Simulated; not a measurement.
**Mg2SO (ordering on wurtzite) under strain**

Mg2SO as one 4-atom ordering (P3m1) on the wurtzite lattice, relaxed with r2SCAN in a plane-wave code. It is trigonal, P3m1 (No. 156); a = 3.627 Å, c = 5.923 Å in the conventional setting, 16.87 Å³ an atom. Around O lie 4 Mg at 1.95–2.15 Å; around S lie 4 Mg at 2.33–2.45 Å; around Mg lie 1 O at 1.95 Å and 3 S at 2.33 Å; around Mg lie 3 O at 2.15 Å and 1 S at 2.45 Å.

The axes x, y and z are those of this cell:
```xyz
4
Lattice="3.6272 0.0000 0.0000 -1.8136 3.1412 0.0000 0.0000 0.0000 5.9230" Properties=species:S:1:pos:R:3 pbc="T T T"
O     1.8136    1.0471   -0.0008
S     0.0000    2.0941    2.9415
Mg    1.8136    1.0471    3.9694
Mg    0.0000    2.0941    0.4937
```

Unstrained: PBE gives a direct gap of 1.595 eV at Γ. r2SCAN gives a direct gap of 2.146 eV at Γ. HSE06 gives a direct gap of 2.662 eV at Γ. Meshes: PBE 12×12×4, r2SCAN 12×12×4, HSE06 6×6×4. Strains are changes of length per length. After each strain the atoms were relaxed again with r2SCAN within the symmetry that the strain leaves, so tilts or polar shifts that break it weren't tested; points keep the names that they have in the unstrained zone. Spin-unpolarised throughout. Whether this structure exists isn't addressed.

Changes of the least gap in eV (an overlap counts as a negative gap):
```json
{"strain": "uniaxial +3.31 % along z", "volume change (%)": "+3.3", "space group": "P3m1", "PBE": "-0.342", "r2SCAN": "-0.361", "HSE06": "-0.368", "energy rise, r2SCAN (meV/atom)": "8.1"}
{"strain": "epitaxial +5.27 % in the xy plane, free normal strain -4.94 %", "volume change (%)": "+5.3", "space group": "P3m1", "PBE": "+0.740", "r2SCAN": "+0.789", "HSE06": "+0.777", "energy rise, r2SCAN (meV/atom)": "30.6"}
```

Uniaxial +3.31 % along z, other directions held. HSE06: the gap goes from 2.662 to 2.294 eV (-0.368 eV). Stress change with r2SCAN, compression positive: xx -1.57, yy -1.57, zz -4.63 GPa.

Epitaxial +5.27 % in the xy plane, free normal strain -4.94 %. HSE06: the gap goes from 2.662 to 3.439 eV (+0.777 eV); with r2SCAN the top three valence levels at Γ, grouped 2+1 from the top over 1287 meV, become 2+1 over 216 meV. Stress change with r2SCAN, compression positive: xx -4.96, yy -4.96, zz 0.00 GPa.

The meshes of the hybrids are coarse, so their gaps aren't converged to the digits shown.

The splittings at Γ are without spin-orbit coupling, which regroups them where it is of like size or larger.

Wall-clock times with 4 atoms in the input: PBE single point (2 runs), 3.2 to 3.4 s each on 4 threads; PBE band structure, 7.5 s on 2 threads; r2SCAN single point (3 runs), 7 to 13 s each on 2 to 4 threads; PBE relaxation, 36 s on 2 threads; r2SCAN relaxation, 40 s on 2 threads; HSE06 single point (3 runs), 39 to 68 s each on 2 to 4 threads. The processor wasn't recorded. This isn't a like-for-like benchmark. The program was a development build.
